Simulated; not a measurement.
Method: DFT PBE, scalar-relativistic, plane waves, PAW. All cells share a 420 eV cutoff and Γ-centred k meshes spaced at most about 0.3 Å⁻¹ (about 0.25 or finer for metals, 2π included). No spin polarisation.

Temperature and zero-point effects are left out.

Compare these two cells of Si₂Cl, each relaxed at this level.

A.

```xyz
3
Lattice="3.4470 0.0000 0.0000 -1.7235 2.9852 0.0000 0.0000 0.0000 7.3574" Properties=species:S:1:pos:R:3 pbc="T T T"
Si    0.0000    1.9901    6.8295
Si    1.7235    0.9951    5.4347
Cl    0.0000    1.9901    1.5310
```

B.

```xyz
3
Lattice="1.9404 1.1203 5.5004 -1.9404 1.1203 5.5004 0.0000 -2.2406 5.5004" Properties=species:S:1:pos:R:3 pbc="T T T"
Si    0.0000    0.0000    2.4055
Si    0.0000    0.0000   14.0956
Cl    0.0000    0.0000    0.0000
```

Problem. Which is lower in energy, and by how much?

Solution. B is lower, by 141 meV/atom. A has space group P3m1 (No. 156), 25.2 Å³/atom and no gap on its mesh; B has space group R-3m (No. 166), 23.9 Å³/atom and no gap. Counting Cl atoms around Si (those within 1.25 times the shortest such distance or 1.15 times the sum of covalent radii; a plus sign parts nearer from farther groups; the shortest distance is added where it is long for a bond; a slash parts the counts of unlike sites), A has Si 1/3+3 from 4.0 Å and B has Si 1. A and B both hold Si–Si nets. In A, Si on its first site has 1 Cl at 2.06 Å and 3 Si at 2.43 Å; around Si on its second site lie 3 Si at 2.43 Å; Cl has 1 Si at 2.06 Å. In B, Si is surrounded by 3 Si at 2.34 Å and 1 Cl at 2.41 Å; around Cl lie 2 Si at 2.41 Å. Both come from invented guesses.

No dispersion correction is applied, so the spacing and binding between layers, chains or molecules are poorly described (P3m1), and this can change margins and order among such cells. In P3m1, R-3m an odd number of electrons in the primitive cell allows no gap without spin; a larger cell or a magnetic state could open one. Cells relaxed within their symmetry can be saddle points.
